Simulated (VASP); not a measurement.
Crystal: InBi.

```
In Bi
1.0
     0.00000    3.36092    3.36092
     3.36092    0.00000    3.36092
     3.36092    3.36092    0.00000
In Bi
1 1
Direct
  0.00000 0.00000 0.00000
  0.25000 0.25000 0.25000
```

The cell was built by a generator and needn't be a form met in nature.

Base run:

```yaml
Program: VASP 6.6.1
Functional: PBEsol
Potentials_or_basis: VASP PAW PBE potentials, release 64 (In_d, Bi_d)
Cutoff: 520 eV
k_mesh: 10 × 10 × 10
Occupations: gaussian, width 0.03 eV
Spin: no spin polarisation
```

Its results: pressure -0.1 GPa.

Problem. The run is repeated on the same cell with these changes: functional from PBEsol to LDA; potentials or basis from VASP PAW PBE potentials, release 64 (In_d, Bi_d) to VASP PAW LDA potentials, release 64 (In_d, Bi_d). What comes out?

Solution. Pressure -1.2 GPa.

Caveats: the PAW data sets were made with another functional, which shifts forces and pressure a little (some runs).

Wall-clock times with 2 atoms in the input: PBEsol band structure, 92 s; LDA band structure, 93 s. They ran on one MPI rank of Intel Xeon 6975P-C (Granite Rapids). Launch command: `mpirun -np 1 vasp_std > vasp.out`. This isn't a like-for-like benchmark. The hosts were shared, so the times are rough.
